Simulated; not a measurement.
# CdSe: levels of theory

The task, for CdSe: compare levels of theory.

Computed with an electronic-structure code (DFT PBE, scalar-relativistic, plane waves, PAW, and further levels as typed in the inputs, unless a step's input says otherwise).

### 1 The structure to begin with

It takes space group F-43m (No. 216, cubic). Conventional cell: a = 6.140 Å, b = 6.140 Å, c = 6.140 Å, α = 90.00°, β = 90.00°, γ = 90.00°. Cd (site symmetry -43m) has 4 Se at 2.66 Å as nearest neighbours. Se (site symmetry -43m) has 4 Cd at 2.66 Å as nearest neighbours.

Coordinates:

```
Cd Se
1.0
     0.00000    3.07000    3.07000
     3.07000    0.00000    3.07000
     3.07000    3.07000    0.00000
Cd Se
1 1
Cartesian
  0.0000 0.0000 0.0000
  1.5350 1.5350 1.5350
```

### 2 Single point: CdSe, no spin

File input.yaml:

```yaml
crystal:
  lattice:
    - [0.0, 3.07, 3.07]
    - [3.07, 0.0, 3.07]
    - [3.07, 3.07, 0.0]
  atoms:
    - { symbol: Cd, position: [0.0, 0.0, 0.0] }
    - { symbol: Se, position: [0.25, 0.25, 0.25] }
scf:
  occupations: { method: fixed }
  n_extra_bands: 6
output:
  write_density: true
  write_potential: true
  elf: true
  volumetric_format: npy
kpoints:
  mp_grid: { grid: [8, 8, 8] }
hamiltonian:
  xc: pbe
```

Command:

```
$ dft run input.yaml --threads 2 --pin off --max-ram 6144MiB --backend cpu --events-out ev --progress --plain --runs-dir out
```

What it wrote:

```text
Warning: RAYON_NUM_THREADS=2 ignored (pool sized by the plan → 2); use --threads N
scf.n_extra_bands = 6 over 18 filled bands (N_el = 36.0): the run solves 24 bands
Engine: dft, x86_64-unknown-linux-gnu
Pseudopotentials: kind: paw
Pseudopotential: Cd, paw, valence charge 20, recommended cutoff 420 eV (normal), Cd.paw
Pseudopotential: Se, paw, valence charge 16, recommended cutoff 420 eV (normal), Se.paw
Functional definition: PBE
  parameter kappa = 0.804
  parameter beta = 0.06672455060314922
  exchange = pbe_x(kappa = kappa, mu = beta*pi^2/3)
  correlation = pbe_c(beta = beta)
Crystal: 2 atoms, lattice volume = 57.869 Å³
Basis set: ecut = 420 eV, 1139 PW (Γ)
Bands: 24, of which v1, the nominal top of the filled ones, is band 18 counted from 1 (17 counted from 0)
Symmetry: 24 space group operations
Space group: F-43m (ITA 216), of the structure as read, at distance tolerance 3.9e-5 Å
k-points: 29 of 512 (time reversal used)
Non-local potential: Cd, projectors of the file, l = 0: 3, l = 1: 2, l = 2: 2, l = 3: 1
Non-local potential: Se, projectors of the file, l = 0: 2, l = 1: 2, l = 2: 3, l = 3: 1
PAW form: soft (Blöchl's): semilocal exchange-correlation on the pseudo side does not see the compensation charge
PAW one-centre angular grid: Cd, 590 points (default); XC on 64 Gauss nodes
PAW one-centre angular grid: Se, 590 points (default); XC on 64 Gauss nodes
Initial density: superposition of atomic densities (neutral atoms: chi_scale 0, normalization atom), corrected by the library's trained network
Initial wavefunctions: pseudopotential atomic-orbital guess
Functional: x = pbe(κ = 0.804, μ = 0.2195149727645171), c = pbe(β = 0.06672455060314922)
SCF iter   1: F=—  HF=-13724.789273 eV  |F-HF|=—  |Δ(HF+E_count)|=         —  Δρ=1.03e-3  dr2=1.31e-3  ethr=1.77e-3  ⟨swp⟩=4.8  Hψ=2513  notcnv=0  defer=112
preconditioner: auto → none  [insulator: Δε(μ)=0.537 eV  Ē_g=13.595 eV  n_scr=14 (ndim 8)  ℏωp=20.7 eV  f_vac=0.215  ε∞_Penn≈3.3]
SCF iter   2: F=—  HF=-13724.789799 eV  |F-HF|=—  |Δ(HF+E_count)|=   5.25e-4  Δρ=3.67e-4  dr2=6.24e-5  ethr=3.63e-6  ⟨swp⟩=2.0  Hψ=1251  notcnv=0  defer=112
SCF iter   3: F=—  HF=-13724.789834 eV  |F-HF|=—  |Δ(HF+E_count)|=   3.56e-5  Δρ=1.57e-4  dr2=1.40e-5  ethr=1.73e-7  ⟨swp⟩=2.0  Hψ=1174  notcnv=0  defer=112
SCF iter   4: F=—  HF=-13724.789858 eV  |F-HF|=—  |Δ(HF+E_count)|=   2.39e-5  Δρ=7.45e-5  dr2=3.69e-6  ethr=3.90e-8  ⟨swp⟩=2.0  Hψ=909  notcnv=0  defer=112
SCF iter   5: F=—  HF=-13724.789866 eV  |F-HF|=—  |Δ(HF+E_count)|=   8.18e-6  Δρ=2.04e-5  dr2=2.39e-7  ethr=1.03e-8  ⟨swp⟩=2.0  Hψ=914  notcnv=0  defer=113
SCF iter   6: F=-13724.789867 eV  HF=-13724.789867 eV  |F-HF|=1.62e-8  |Δ(HF+E_count)|=   6.21e-7  Δρ=3.76e-6  dr2=7.93e-9  ethr=2.78e-10  ⟨swp⟩=8.2  Hψ=3037  notcnv=0
SCF 1 converged in 6 iterations: F = -13724.789867 eV  dr2 = 7.93e-9
SCF converged after 6 iterations
Free energy (F): -13724.789867 eV
Harris-Foulkes:  -13724.789867 eV  (|F-HF|=1.62e-8)
Internal energy: -13724.789867 eV  (E = F + TS)
E sigma→0 (E₀):  -13724.789867 eV
Fermi energy:    7.074667 eV
--- Per-component energies (eV) ---
  E_band       = -902.084801
  E_kinetic    = 623.373997
  E_local      = -6441.159050  (includes V_loc(G=0)·N_el)
  E_nonlocal   = -562.250284
  E_hartree    = 3059.492602
  E_xc         = -280.848397
  E_vxc        = -319.659355  (∫ρ·V_xc dr)
  E_paw        = -5994.747085  (= ΣΔE_a)
  E_vpaw       = -321.373211  (= ΣTr[D̂ρ^β])
  E_aug_tail   = -0.000610  (compensation charges beyond the density's cutoff)
  E_ewald      = -4128.651039
  E_smearing   = -0.000000  (= −TS)
  E_closure    = 0.000000  (closes the sum)
  Σ components = -13724.789867   (vs F -13724.789867, Δ=0.00e0)
--- Band table (eV; the first three rows and the last of 29) ---
  k-point 0: bands = ["-94.4984", "-55.5674", "-55.5674", "-55.5674", "-39.5220", "-39.5220", "-39.5220", "-39.5190", "-39.5190", "-5.3621", "-0.7615", "-0.7615", "-0.7615", "-0.4164", "-0.4164", "7.0747", "7.0747", "7.0747", "7.6255", "13.0162", "13.0162", "13.0162", "16.7475", "18.1441"]
  k-point 1: bands = ["-94.4984", "-55.5674", "-55.5674", "-55.5674", "-39.5221", "-39.5220", "-39.5220", "-39.5190", "-39.5190", "-5.3118", "-0.7457", "-0.7457", "-0.7151", "-0.4171", "-0.4171", "5.8883", "6.9565", "6.9565", "8.6201", "12.7937", "13.2111", "13.2111", "17.3753", "17.3753"]
  k-point 2: bands = ["-94.4984", "-55.5675", "-55.5674", "-55.5674", "-39.5221", "-39.5220", "-39.5220", "-39.5190", "-39.5190", "-5.1889", "-0.7109", "-0.7109", "-0.5598", "-0.4143", "-0.4143", "4.4859", "6.6950", "6.6950", "9.3213", "12.9878", "13.5189", "13.5189", "17.1241", "17.1241"]
  k-point 28: bands = ["-94.4984", "-55.5676", "-55.5675", "-55.5675", "-39.5221", "-39.5221", "-39.5220", "-39.5190", "-39.5189", "-4.9037", "-0.5876", "-0.5846", "-0.4477", "-0.4114", "0.0313", "3.2269", "4.9506", "4.9876", "11.9880", "12.2942", "13.4949", "14.6781", "17.4066", "19.5833"]
```

Wall time 2.4 s (2 threads of Intel Xeon Platinum 8488C (Sapphire Rapids), shared host); peak memory 0.36 GiB.

Axes a, b and c in the maps are those of this run's conventional cell (a, b, c = 6.140, 6.140, 6.140 Å).

Density in a lattice plane of the grid's cell (edges 6.14 and 6.14 Å, at 0.000 of the third edge), which holds Cd.

Values in e/Å³, 12 rows by 12 columns:
```
 9.16  3.18  0.32  0.08  0.04  0.02  0.01  0.02  0.04  0.08  0.32  3.19
 0.56  0.32  0.15  0.10  0.07  0.04  0.03  0.04  0.07  0.10  0.15  0.32
 0.08  0.08  0.10  0.12  0.10  0.08  0.08  0.08  0.10  0.12  0.10  0.08
 0.03  0.04  0.07  0.10  0.15  0.32  0.56  0.32  0.15  0.10  0.07  0.04
 0.01  0.02  0.04  0.08  0.32  3.18  9.16  3.19  0.32  0.08  0.04  0.02
 0.01  0.01  0.03  0.08  0.56  9.16 26.58  9.16  0.56  0.08  0.03  0.01
 0.01  0.02  0.04  0.08  0.32  3.19  9.16  3.18  0.32  0.08  0.04  0.02
 0.03  0.04  0.07  0.10  0.15  0.32  0.56  0.32  0.15  0.10  0.07  0.04
 0.08  0.08  0.10  0.12  0.10  0.08  0.08  0.08  0.10  0.12  0.10  0.08
 0.56  0.32  0.15  0.10  0.07  0.04  0.03  0.04  0.07  0.10  0.15  0.32
 9.16  3.19  0.32  0.08  0.04  0.02  0.01  0.02  0.04  0.08  0.32  3.18
26.58  9.16  0.56  0.08  0.03  0.01  0.01  0.01  0.03  0.08  0.56  9.16
```
Columns run along the first of these edges and rows up along the second, over one cell in 12 and 12 even steps from the bottom left corner. Atoms in the plane (fractional): Cd at (0.00, 0.00), Cd at (0.50, 0.50).

ELF in the same plane.

Ten even steps from '0' (0.01) to '9' (0.92):
```
875321100000000000112357
543211111000000011111234
322112332100000123321122
111123443210001234432111
111234543211111234543211
001234432111111123443210
000123321122322112332100
000011111234543211111000
000000112357875321100000
000000112468986421100000
000000112357875321100000
000011111234543211111000
000123321122322112332100
001234432111111123443210
111234543211111234543211
111123443210001234432111
322112332100000123321122
543211111000000011111234
875321100000000000112357
986421100000000000112468
```
Columns run along the first of these edges and rows up along the second, over one cell in 24 and 20 even steps from the bottom left corner. Atoms in the plane (fractional): Cd at (0.00, 0.00), Cd at (0.50, 0.50).

Both are smooth fields of the valence electrons: close to the nuclei they are not physical.

Outside the cores ELF peaks at 0.82 in the shell around Se, 0.9 Å from Se.

### 3 Single point: LDA

input.yaml: that of step 2 with these lines changed.

```diff
@@ -11,7 +11,3 @@
   n_extra_bands: 6
-output:
-  write_density: true
-  write_potential: true
-  elf: true
-  volumetric_format: npy
+output: {}
 kpoints:
@@ -19,2 +15,2 @@
 hamiltonian:
-  xc: pbe
+  xc: lda
```

Command:

```
$ dft run input.yaml --threads 2 --pin off --max-ram 6144MiB --backend cpu --events-out ev --progress --plain --runs-dir out
```

What it wrote:

```text
Warning: RAYON_NUM_THREADS=2 ignored (pool sized by the plan → 2); use --threads N
scf.n_extra_bands = 6 over 18 filled bands (N_el = 36.0): the run solves 24 bands
Engine: dft, x86_64-unknown-linux-gnu
Pseudopotentials: kind: paw
Pseudopotential: Cd, paw, valence charge 20, recommended cutoff 420 eV (normal), Cd.paw
Pseudopotential: Se, paw, valence charge 16, recommended cutoff 420 eV (normal), Se.paw
Functional definition: SPW92
  exchange = slater_x
  correlation = pw_c
Crystal: 2 atoms, lattice volume = 57.869 Å³
Basis set: ecut = 420 eV, 1139 PW (Γ)
Bands: 24, of which v1, the nominal top of the filled ones, is band 18 counted from 1 (17 counted from 0)
Symmetry: 24 space group operations
Space group: F-43m (ITA 216), of the structure as read, at distance tolerance 3.9e-5 Å
k-points: 29 of 512 (time reversal used)
Non-local potential: Cd, projectors of the file, l = 0: 3, l = 1: 2, l = 2: 2, l = 3: 1
Non-local potential: Se, projectors of the file, l = 0: 2, l = 1: 2, l = 2: 3, l = 3: 1
PAW form: soft (Blöchl's): semilocal exchange-correlation on the pseudo side does not see the compensation charge
PAW frozen core: Cd, regenerated for the run's functional, and the local potential with it (the file was generated under x = pbe(κ = 0.804, μ = 0.2195149727645171), c = pbe(β = 0.06672455060314922))
PAW frozen core: Se, regenerated for the run's functional, and the local potential with it (the file was generated under x = pbe(κ = 0.804, μ = 0.2195149727645171), c = pbe(β = 0.06672455060314922))
PAW one-centre angular grid: Cd, 590 points (default); XC on 64 Gauss nodes
PAW one-centre angular grid: Se, 590 points (default); XC on 64 Gauss nodes
Initial density: superposition of atomic densities (neutral atoms: chi_scale 0, normalization atom), corrected by the library's trained network
Initial wavefunctions: pseudopotential atomic-orbital guess
Functional: x = slater, c = lda
SCF iter   1: F=—  HF=-13502.204830 eV  |F-HF|=—  |Δ(HF+E_count)|=         —  Δρ=7.18e-3  dr2=2.45e-2  ethr=1.77e-3  ⟨swp⟩=4.8  Hψ=2530  notcnv=0  defer=112
preconditioner: auto → none  [insulator: Δε(μ)=0.211 eV  Ē_g=13.384 eV  n_scr=14 (ndim 8)  ℏωp=20.7 eV  f_vac=0.215  ε∞_Penn≈3.4]
SCF iter   2: F=—  HF=-13502.197619 eV  |F-HF|=—  |Δ(HF+E_count)|=   7.21e-3  Δρ=2.46e-3  dr2=1.53e-3  ethr=6.81e-5  ⟨swp⟩=2.0  Hψ=1222  notcnv=0  defer=112
SCF iter   3: F=—  HF=-13502.197317 eV  |F-HF|=—  |Δ(HF+E_count)|=   3.02e-4  Δρ=1.13e-3  dr2=3.19e-4  ethr=4.26e-6  ⟨swp⟩=2.0  Hψ=947  notcnv=0  defer=112
SCF iter   4: F=—  HF=-13502.197279 eV  |F-HF|=—  |Δ(HF+E_count)|=   3.76e-5  Δρ=2.42e-4  dr2=4.45e-5  ethr=8.86e-7  ⟨swp⟩=2.0  Hψ=873  notcnv=0  defer=109
SCF iter   5: F=—  HF=-13502.197259 eV  |F-HF|=—  |Δ(HF+E_count)|=   2.01e-5  Δρ=2.52e-5  dr2=3.46e-7  ethr=1.24e-7  ⟨swp⟩=2.0  Hψ=886  notcnv=0  defer=43
SCF iter   6: F=-13502.197259 eV  HF=-13502.197259 eV  |F-HF|=3.76e-9  |Δ(HF+E_count)|=   3.14e-8  Δρ=6.47e-6  dr2=1.73e-8  ethr=2.78e-10  ⟨swp⟩=2.1  Hψ=1343  notcnv=0
SCF 1 converged in 6 iterations: F = -13502.197259 eV  dr2 = 1.73e-8
SCF converged after 6 iterations
Free energy (F): -13502.197259 eV
Harris-Foulkes:  -13502.197259 eV  (|F-HF|=3.76e-9)
Internal energy: -13502.197259 eV  (E = F + TS)
E sigma→0 (E₀):  -13502.197259 eV
Fermi energy:    6.752591 eV
--- Per-component energies (eV) ---
  E_band       = -915.277789
  E_kinetic    = 623.572223
  E_local      = -6454.392752  (includes V_loc(G=0)·N_el)
  E_nonlocal   = -548.178805
  E_hartree    = 3055.567205
  E_xc         = -278.441935
  E_vxc        = -319.028970  (∫ρ·V_xc dr)
  E_paw        = -5774.655454  (= ΣΔE_a)
  E_vpaw       = -328.387257  (= ΣTr[D̂ρ^β])
  E_aug_tail   = -0.000633  (compensation charges beyond the density's cutoff)
  E_ewald      = -4128.651039
  E_core_change = 2.983931  (= ΣΔE_core)
  E_smearing   = -0.000000  (= −TS)
  E_closure    = 0.000000  (closes the sum)
  Σ components = -13502.197259   (vs F -13502.197259, Δ=0.00e0)
```

It took 1.4 s on 2 threads of Intel Xeon Platinum 8488C (Sapphire Rapids), shared host; peak memory 0.36 GiB.

### 4 Single point: r2SCAN

input.yaml: that of step 3 with these lines changed.

```diff
@@ -15,2 +15,2 @@
 hamiltonian:
-  xc: lda
+  xc: r2scan
```

Command:

```
$ dft run input.yaml --threads 2 --pin off --max-ram 6144MiB --backend cpu --events-out ev --progress --plain --runs-dir out
```

What it wrote:

```text
Warning: RAYON_NUM_THREADS=2 ignored (pool sized by the plan → 2); use --threads N
scf.n_extra_bands = 6 over 18 filled bands (N_el = 36.0): the run solves 24 bands
Engine: dft, x86_64-unknown-linux-gnu
Pseudopotentials: kind: paw
Pseudopotential: Cd, paw, valence charge 20, recommended cutoff 500 eV (meta_gga), Cd.paw
Pseudopotential: Se, paw, valence charge 16, recommended cutoff 500 eV (meta_gga), Se.paw
Functional definition: r2SCAN
  parameter k0 = 0.174
  parameter k1 = 0.065
  parameter a1 = 4.9479
  exchange = r2scan_x(k0 = k0, k1 = k1, a1 = a1)
  correlation = r2scan_c
Crystal: 2 atoms, lattice volume = 57.869 Å³
Basis set: ecut = 500 eV, 1459 PW (Γ), exchange–correlation on 128×128×128 points (64 copies of the dense FFT grid, shifted against one another)
Bands: 24, of which v1, the nominal top of the filled ones, is band 18 counted from 1 (17 counted from 0)
Symmetry: 24 space group operations
Space group: F-43m (ITA 216), of the structure as read, at distance tolerance 3.9e-5 Å
k-points: 29 of 512 (time reversal used)
Non-local potential: Cd, projectors of the file, l = 0: 3, l = 1: 2, l = 2: 2, l = 3: 1
Non-local potential: Se, projectors of the file, l = 0: 2, l = 1: 2, l = 2: 3, l = 3: 1
PAW form: soft (Blöchl's): semilocal exchange-correlation on the pseudo side does not see the compensation charge
PAW frozen core: Cd, regenerated for the run's functional (the file was generated under x = pbe(κ = 0.804, μ = 0.2195149727645171), c = pbe(β = 0.06672455060314922))
PAW frozen core: Se, regenerated for the run's functional (the file was generated under x = pbe(κ = 0.804, μ = 0.2195149727645171), c = pbe(β = 0.06672455060314922))
PAW one-centre angular grid: Cd, 590 points (default); XC on 160 Gauss nodes
PAW one-centre angular grid: Se, 590 points (default); XC on 160 Gauss nodes
Initial density: superposition of atomic densities (neutral atoms: chi_scale 0, normalization atom), corrected by the library's trained network
Initial wavefunctions: pseudopotential atomic-orbital guess
Functional: x = r2scan, c = r2scan; τ floored in thin density (d = 2e-4 eV/Å³)
SCF iter   1: F=—  HF=-13747.827459 eV  |F-HF|=—  |Δ(HF+E_count)|=         —  Δρ=5.15e-3  dr2=9.43e-3  dr2_τ=1.49e-2  ethr=1.77e-3  ⟨swp⟩=4.8  Hψ=2536  notcnv=0  defer=112
preconditioner: auto → none  [insulator: Δε(μ)=1.039 eV  Ē_g=14.340 eV  n_scr=14 (ndim 8)  ℏωp=20.7 eV  f_vac=0.216  ε∞_Penn≈3.1]
SCF iter   2: F=—  HF=-13747.835070 eV  |F-HF|=—  |Δ(HF+E_count)|=   7.61e-3  Δρ=2.45e-3  dr2=1.31e-3  dr2_τ=4.27e-4  ethr=2.62e-5  ⟨swp⟩=2.7  Hψ=1417  notcnv=0  defer=112
SCF iter   3: F=—  HF=-13747.835876 eV  |F-HF|=—  |Δ(HF+E_count)|=   8.06e-4  Δρ=8.70e-4  dr2=2.33e-4  dr2_τ=2.77e-5  ethr=3.65e-6  ⟨swp⟩=2.2  Hψ=888  notcnv=0  defer=112
SCF iter   4: F=—  HF=-13747.835969 eV  |F-HF|=—  |Δ(HF+E_count)|=   9.31e-5  Δρ=1.24e-4  dr2=8.17e-6  dr2_τ=4.80e-7  ethr=6.46e-7  ⟨swp⟩=2.0  Hψ=976  notcnv=0  defer=112
SCF iter   5: F=—  HF=-13747.835963 eV  |F-HF|=—  |Δ(HF+E_count)|=   5.39e-6  Δρ=3.62e-5  dr2=2.85e-7  dr2_τ=1.96e-8  ethr=2.27e-8  ⟨swp⟩=2.4  Hψ=1116  notcnv=0  defer=44
SCF iter   6: F=-13747.835964 eV  HF=-13747.835964 eV  |F-HF|=4.21e-9  |Δ(HF+E_count)|=   3.10e-7  Δρ=7.94e-6  dr2=2.17e-8  dr2_τ=3.36e-9  ethr=2.78e-10  ⟨swp⟩=2.4  Hψ=1345  notcnv=0
SCF 1 converged in 6 iterations: F = -13747.835964 eV  dr2 = 2.17e-8
SCF converged after 6 iterations
Free energy (F): -13747.835964 eV
Harris-Foulkes:  -13747.835964 eV  (|F-HF|=4.21e-9)
Internal energy: -13747.835964 eV  (E = F + TS)
E sigma→0 (E₀):  -13747.835964 eV
Fermi energy:    6.775996 eV
--- Per-component energies (eV) ---
  E_band       = -940.016654
  E_kinetic    = 624.044500
  E_local      = -6444.934245  (includes V_loc(G=0)·N_el)
  E_nonlocal   = -560.653690
  E_hartree    = 3062.622348
  E_xc         = -266.503004
  E_vxc        = -351.475336  (∫ρ·V_xc dr)
  E_paw        = -6031.431089  (= ΣΔE_a)
  E_vpaw       = -354.757427  (= ΣTr[D̂ρ^β])
  E_aug_tail   = -0.000202  (compensation charges beyond the density's cutoff)
  E_vtau       = 22.523417  (kinetic-family band-sum trace: ∫τ·v_τ [+ j·A + Jᵃ·Aᵃ] dr)
  E_ewald      = -4128.651039
  E_core_change = -2.329541  (= ΣΔE_core)
  E_smearing   = -0.000000  (= −TS)
  E_closure    = 0.000000  (closes the sum)
  Σ components = -13747.835964   (vs F -13747.835964, Δ=0.00e0)
```

Run time: 2.8 s. Hardware: 2 threads of Intel Xeon Platinum 8488C (Sapphire Rapids), shared host; peak memory 0.48 GiB.

(Part 1 of 2 ends here.)
